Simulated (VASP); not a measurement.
# Pt₁₂H: harmonic vibrations of an adsorbate, by atoms left free

Pt₁₂H, slab, 13 atoms in the cell. PBE, harmonic vibrations; PAW potentials Pt, H (PBE set).

| Atoms left free | Zero-point energy (eV) | Vibrational entropy at 298 K (meV/K) | Displaced cells | Ionic steps, all stages | Electronic steps, all stages | Time (s) |
|---|---|---|---|---|---|---|
| the adsorbate | 0.149 | 0.039 | 6 | 55 | 724 | 1300 |
| the adsorbate and the three nearest surface atoms | 0.203 | 1.472 | 24 | 73 | 959 | 1703 |
| the adsorbate and four metal atoms around it | 0.226 | 1.886 | 30 | 79 | 1050 | 1819 |

Limits: the slab is thin and the surface cell small, so the value carries both errors; the zero-point energy and the entropy count all atoms left free, so they grow with their number.

## Input of the first row

INCAR.step1:
```
SYSTEM = HPt12
PREC = Accurate ; ENCUT = 250
EDIFF = 1E-7 ; ISMEAR = 1
SIGMA = 0.1 ; LREAL = .False.
LASPH = .True. ; NELM = 100
ALGO = Normal ; LWAVE = .False.
LCHARG = .False. ; KPAR = 2
IBRION = 2 ; NSW = 100
ISIF = 2 ; EDIFFG = -0.01
POTIM = 0.5
```

INCAR.step2, as INCAR.step1 but for:
```
- IBRION = 2
- NSW = 100
- ISIF = 2
- EDIFFG = -0.01
- POTIM = 0.5
+ IBRION = 5
+ NFREE = 2
+ POTIM = 0.015
+ NSW = 1
```

KPOINTS:
```
k-points
0
Gamma
  4 4 1
```

POSCAR.step1:
```
HPt12
1.0
    6.3368800000      0.0000000000      0.0000000000
    3.1684400000      4.4808508196      0.0000000000
    0.0000000000      0.0000000000     19.6508508196
Pt H
12 1
Selective dynamics
Direct
    0.0000000000      0.0000000000      0.3053302910  F F F
    0.5000000000      0.0000000000      0.3053302910  F F F
    0.0000000000      0.5000000000      0.3053302910  F F F
    0.5000000000      0.5000000000      0.3053302910  F F F
   -0.2500000000      0.5000000000      0.4193419148  T T T
    0.2500000000      0.5000000000      0.4193419148  T T T
   -0.2500000000      1.0000000000      0.4193419148  T T T
    0.2500000000      1.0000000000      0.4193419148  T T T
    0.0000000000      0.0000000000      0.5333535385  T T T
    0.5000000000      0.0000000000      0.5333535385  T T T
    0.0000000000      0.5000000000      0.5333535385  T T T
    0.5000000000      0.5000000000      0.5333535385  T T T
    0.1875000000      0.1250000000      0.5587977294  T T T
```

POSCAR.step2:
```
HPt12
1.0
    6.3368800000      0.0000000000      0.0000000000
    3.1684400000      4.4808508196      0.0000000000
    0.0000000000      0.0000000000     19.6508508196
Pt H
12 1
Selective dynamics
Direct
    0.0000000000      0.0000000000      0.3053302910  F F F
    0.5000000000      0.0000000000      0.3053302910  F F F
    0.0000000000      0.5000000000      0.3053302910  F F F
    0.5000000000      0.5000000000      0.3053302910  F F F
    0.7623902111      0.4769268101      0.4151909180  F F F
    0.2606829789      0.4769268101      0.4151909180  F F F
    0.7611891243      0.9776217514      0.4225191897  F F F
    0.2622566149      0.9754867702      0.4119788966  F F F
    0.0326252124      0.9973246856      0.5297799113  F F F
    0.4700501020      0.9973246856      0.5297799113  F F F
    0.9780592566      0.5438814868      0.5275825902  F F F
    0.5181804061      0.4636391878      0.5247381014  F F F
    0.1511276694      0.1977446612      0.5767779033  T T T
```

Commands (each step's output is kept before the next begins):
```
cat potpaw_PBE.64/Pt/POTCAR potpaw_PBE.64/H/POTCAR > POTCAR
cp INCAR.step1 INCAR
cp POSCAR.step1 POSCAR
mpirun -np 8 vasp_std > vasp.out
# POSCAR: the relaxed cell, only the named atoms free
cp INCAR.step2 INCAR
cp POSCAR.step2 POSCAR
mpirun -np 8 vasp_std > vasp.out
```

VASP 6.6.1 took 1300 s on 8 cores (AMD EPYC 7R13 (Zen 3)), a shared host.
